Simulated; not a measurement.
B₂AsN as one 4-atom ordering (R3m) on the zincblende lattice, relaxed with r2SCAN. It is trigonal, R3m (No. 160); a = 3.020 Å, c = 14.854 Å in the conventional setting, 9.78 Å³ an atom. N has 4 B at 1.57–1.81 Å; As has 4 B at 1.94–2.05 Å; B has 3 N at 1.81 Å and 1 As at 2.05 Å; B has 1 N at 1.57 Å and 3 As at 1.94 Å.

```yaml
crystal:
  lattice:
    - [1.50996, 0.87178, 4.95124]
    - [-1.50996, 0.87178, 4.95124]
    - [0.00000, -1.74355, 4.95124]
  atoms:
    - { symbol: N, position: [0.00403, 0.00403, 0.00403] }
    - { symbol: As, position: [0.49937, 0.49937, 0.49937] }
    - { symbol: B, position: [0.63716, 0.63716, 0.63716] }
    - { symbol: B, position: [0.10944, 0.10944, 0.10944] }
```

3 runs of a PAW code on this cell differ in the functional (and in the settings that go with it). Levels are in eV from each run's valence top; v1 is the last filled band, c1 the first empty one.

Run A, mean stress -2.3 GPa (compression positive):
```tsv
point	v4	v3	v2	v1	c1	c2
Γ	-5.63	-3.25	0.00	0.00	0.80	3.93
T	-5.56	-5.56	-0.60	-0.60	1.60	4.48
H₂	-8.99	-7.99	-6.85	-5.05	2.87	3.28
L	-8.41	-7.25	-7.00	-3.71	2.03	3.79
```

Run B, mean stress +2.6 GPa (compression positive):
```tsv
point	v4	v3	v2	v1	c1	c2
Γ	-5.12	-2.92	-0.01	0.00	0.00	2.91
T	-5.06	-5.06	-0.58	-0.58	0.70	3.56
H₂	-8.19	-7.28	-6.21	-4.65	2.07	2.42
L	-7.60	-6.60	-6.42	-3.38	1.18	3.01
```

Run C, mean stress 0.0 GPa (compression positive):
```tsv
point	v4	v3	v2	v1	c1	c2
Γ	-5.39	-3.10	0.00	0.00	0.07	3.22
T	-5.33	-5.33	-0.60	-0.60	0.89	3.81
H₂	-8.59	-7.64	-6.53	-4.91	2.30	2.69
L	-7.97	-6.94	-6.78	-3.58	1.40	3.28
```

Question: Match the runs to PBE, r2SCAN, HSE06.

Answer: A is HSE06, B is PBE, C is r2SCAN. In order of the gap: PBE none (overlap 0.15), r2SCAN 0.01, HSE06 0.55 eV. The stress vanishes for r2SCAN, which relaxed the cell.

Simulation only: spin-unpolarised, and no claim that this is the phase found in nature.

The runs are scalar-relativistic, without spin-orbit coupling.

The program warns that its thresholds are loose for a hybrid's stress.

Where bands overlap, v1 and c1 are numbered by the electron count and aren't everywhere filled or empty.

Overlapping bands make a metal at that level, for which these meshes are coarse; small forces, stresses and energy differences are uncertain. A small overlap in a semilocal functional can be an artefact that a hybrid or GW lifts.

Wall time of the runs with 4 atoms in the input: PBE band structure, 4.6 s; r2SCAN single point, 9.2 s; r2SCAN relaxation, 21 s; PBE relaxation, 30 s; HSE06 single point, 73 s. They ran on 2 threads (processor not recorded). Each time covers all that its run computed. The program was a development build.
